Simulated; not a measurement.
**P started on a S site in wurtzite CdS, 96 atoms, charge −1**

Theory: DFT, PBEsol, PAW, plane waves.

Command:

```sh
dft run in.yaml --threads 8 --pin off --max-ram 118750MiB --runs-dir r --events-out ev --progress --plain --backend cuda --devices 0,
```

The input less its lattice and atoms:

```yaml
crystal:
  symmetry: { detect: false }
kpoints:
  mp_grid: { grid: [1, 1, 1], shift: [0.25, 0.25, 0.25] }
hamiltonian:
  xc: pbesol
total_charge: -1
scf:
  occupations: { method: fermi_dirac, width: 0.01 }
relax:
  f_tol: 0.03
  max_steps: 80
  escape_saddle: false
  adjacent_minimum: "off"
output:
  forces: true
  eigenvalues: true
  populations: true
  charged_corrections: { epsilon: 9 }
```

Start:

```xyz
96
Lattice="12.3705 0.0000 0.0000 0.0000 14.2842 0.0000 0.0000 0.0000 13.4213" Properties=species:S:1:pos:R:3 pbc="T T T"
Cd    2.0974    1.1931    3.3378
Cd    2.0976    1.2137   10.0861
Cd   12.3446    4.7796    3.3629
Cd   12.3444    4.7743   10.0693
Cd    6.1787    1.1966    3.3605
Cd    6.1859    1.1814   10.0806
Cd    4.0855    4.8119    3.3937
Cd    4.1133    4.7542   10.0560
Cd    2.0711    8.3640    3.3604
Cd    2.0686    8.3043   10.0721
Cd   12.3622   11.9064    3.3426
Cd   12.3631   11.8895   10.0212
Cd   10.3273    1.1803    3.3867
Cd   10.3324    1.1778   10.0984
Cd    8.1814    4.7734    3.3808
Cd    8.2491    4.7619   10.0647
Cd    6.2046    8.3048    3.3541
Cd    6.1634    8.3207   10.1239
Cd    4.1045   11.9315    3.3644
Cd    4.1301   11.9426   10.0779
Cd   10.3451    8.2914    3.3534
Cd   10.3117    8.3050   10.0953
Cd    8.2724   11.9082    3.4003
Cd    8.2609   11.8932   10.0617
Cd   12.3629    2.4048    6.7337
Cd    0.0058    2.3627   13.4104
Cd    4.1011    2.3873    6.7222
Cd    4.1071    2.3834   13.4095
Cd    2.0643    5.9468    6.6782
Cd    2.0378    5.9223    0.0385
Cd   12.3625    9.5130    6.6787
Cd    0.0072    9.4954    0.0075
Cd    8.2578    2.4158    6.6863
Cd    8.2535    2.3700   13.3976
Cd    6.1794    5.9200    6.7163
Cd    6.1758    5.9682    0.0065
Cd    4.1296    9.4955    6.7212
Cd    4.1348    9.4820    0.0141
Cd    2.0929   13.1094    6.6938
Cd    2.0621   13.0861   13.3810
Cd   10.3260    5.8922    6.6732
Cd   10.3156    5.9437   13.4184
Cd    8.2250    9.5140    6.6869
Cd    8.2424    9.5166   13.4079
Cd    6.1793   13.0876    6.7170
Cd    6.1792   13.0430    0.0258
Cd   10.3040   13.0891    6.7027
Cd   10.2930   13.1007   13.3970
S    12.3501    2.3790    2.5613
S    12.3519    2.4069    9.2572
S     4.1194    2.3569    2.5517
S     4.0935    2.3812    9.2083
S     2.0387    5.9376    2.5547
S     2.0790    5.9194    9.2346
S    12.3455    9.5077    2.5002
S    12.3660    9.5059    9.2317
S     8.2608    2.4124    2.5248
S     8.2336    2.3702    9.2487
S     6.2129    5.9570    2.5618
S     6.1835    5.9421    9.2294
S     4.1406    9.5325    2.5193
S     4.1024    9.5378    9.2082
S     2.0491   13.0804    2.5094
S     2.0432   13.0843    9.2323
S    10.3247    5.9282    2.5229
S    10.3473    5.9347    9.2280
S     8.2604    9.5655    2.4692
S     8.2764    9.5624    9.2352
S     6.2137   13.1219    2.5301
S     6.1686   13.0815    9.2586
S    10.2915   13.1169    2.5209
S    10.3310   13.0739    9.2272
S     2.0367    1.1799    5.8751
S     2.0427    1.2171   12.5954
S    12.3564    4.7382    5.9008
S    12.3679    4.7853   12.6205
S     6.1811    1.1907    5.8555
S     6.1962    1.1640   12.6314
S     4.1213    4.7483    5.8728
S     4.1343    4.7566   12.5847
S     2.0641    8.3371    5.8413
S     2.0715    8.3143   12.6343
S    12.3557   11.8844    5.8680
S     0.0192   11.9267   12.6039
S    10.3168    1.1665    5.9199
S    10.3318    1.1686   12.6045
S     8.2665    4.7555    5.8766
S     8.2486    4.7865   12.5838
S     6.2147    8.3532   12.6250
S     4.1468   11.9324    5.8682
S     4.1325   11.8759   12.5871
S    10.2982    8.3258    5.8598
S    10.3262    8.3423   12.5664
S     8.2750   11.8935    5.8688
S     8.2537   11.8863   12.5533
P     6.1563    8.2660    5.8867
```

Steps:

```tsv
step	energy less the first (eV)	largest force component (eV/Å)
start	0.000	0.750
1	-0.547	0.138
2	-0.576	0.042
3	-0.582	0.012
```

End:

```xyz
96
Lattice="12.3705 0.0000 0.0000 0.0000 14.2842 0.0000 0.0000 0.0000 13.4213" Properties=species:S:1:pos:R:3 pbc="T T T"
Cd    2.0666    1.1900    3.3605
Cd    2.0615    1.1887   10.0774
Cd   12.3687    4.7744    3.3683
Cd   12.3704    4.7736   10.0628
Cd    6.1889    1.1785    3.3645
Cd    6.1903    1.1785   10.0676
Cd    4.1472    4.7732    3.3711
Cd    4.1209    4.7537   10.0596
Cd    2.0860    8.3476    3.3680
Cd    2.0633    8.3255   10.0619
Cd   12.3703   11.8961    3.3591
Cd    0.0010   11.8927   10.0718
Cd   10.3121    1.1890    3.3619
Cd   10.3162    1.1883   10.0766
Cd    8.2186    4.7729    3.3700
Cd    8.2502    4.7557   10.0597
Cd    6.1850    8.3294    3.4183
Cd    6.1809    8.3262   10.0050
Cd    4.1222   11.8709    3.3692
Cd    4.1239   11.9047   10.0615
Cd   10.2831    8.3455    3.3694
Cd   10.3062    8.3249   10.0625
Cd    8.2484   11.8671    3.3717
Cd    8.2465   11.9008   10.0611
Cd    0.0016    2.4054    6.7165
Cd    0.0018    2.3846    0.0089
Cd    4.1232    2.3611    6.7111
Cd    4.1273    2.3775    0.0116
Cd    2.0923    5.9672    6.6848
Cd    2.0625    5.9480    0.0182
Cd    0.0015    9.5173    6.7104
Cd   12.3690    9.5130    0.0154
Cd    8.2524    2.3591    6.7103
Cd    8.2458    2.3779    0.0123
Cd    6.1903    6.0170    6.6876
Cd    6.1852    5.9490   13.3856
Cd    4.1929    9.4864    6.6895
Cd    4.1261    9.5156   13.3865
Cd    2.0543   13.1001    6.7146
Cd    2.0604   13.0844    0.0125
Cd   10.2862    5.9661    6.6830
Cd   10.3065    5.9484    0.0184
Cd    8.1771    9.4823    6.6918
Cd    8.2426    9.5173   13.3849
Cd    6.1869   13.0566    6.6877
Cd    6.1842   13.0867    0.0205
Cd   10.3179   13.0966    6.7163
Cd   10.3070   13.0870    0.0131
S     0.0032    2.3874    2.5342
S     0.0035    2.3848    9.2471
S     4.1295    2.3796    2.5352
S     4.1248    2.3651    9.2430
S     2.0683    5.9532    2.5406
S     2.0633    5.9465    9.2243
S    12.3697    9.5146    2.5361
S    12.3696    9.5181    9.2416
S     8.2484    2.3786    2.5360
S     8.2539    2.3664    9.2422
S     6.1836    5.9472    2.4760
S     6.1856    5.9194    9.2498
S     4.1240    9.5210    2.4757
S     4.1020    9.5349    9.2504
S     2.0641   13.0919    2.5354
S     2.0550   13.0976    9.2451
S    10.2999    5.9517    2.5406
S    10.3084    5.9469    9.2230
S     8.2466    9.5195    2.4745
S     8.2651    9.5305    9.2516
S     6.1869   13.0802    2.5424
S     6.1869   13.0900    9.2260
S    10.3061   13.0911    2.5362
S    10.3162   13.0960    9.2462
S     2.0470    1.1944    5.8859
S     2.0606    1.1855   12.6050
S     0.0031    4.7783    5.8913
S    12.3691    4.7617   12.5943
S     6.1869    1.1704    5.8899
S     6.1862    1.1831   12.5983
S     4.1289    4.7249    5.8908
S     4.1098    4.7497   12.5878
S     2.0529    8.3481    5.8868
S     2.0508    8.3205   12.5894
S     0.0010   11.9036    5.8861
S    12.3681   11.8963   12.6006
S    10.3277    1.1906    5.8869
S    10.3117    1.1865   12.6043
S     8.2477    4.7226    5.8895
S     8.2583    4.7492   12.5878
S     6.1837    8.3266   12.5486
S     4.0961   11.9148    5.8896
S     4.1231   11.9127   12.5893
S    10.3187    8.3483    5.8877
S    10.3161    8.3202   12.5896
S     8.2755   11.9109    5.8914
S     8.2448   11.9135   12.5890
P     6.1842    8.3240    5.8704
```

The calculation finished and met its thresholds.

Time: 12 s of wall time on one NVIDIA GB300 with 8 processor threads, on a host shared with other runs; peak host memory 2.6 GiB.

Question: How much energy did the relaxation gain, and which atom moved most?

Answer: 0.58 eV in 3 steps, from a start with small random displacements; atom 18 (Cd) moved 0.12 Å, the median atom 0.04 Å (drift of the whole cell removed).

The one k point has no symmetry partners, which can distort the end along one axis.
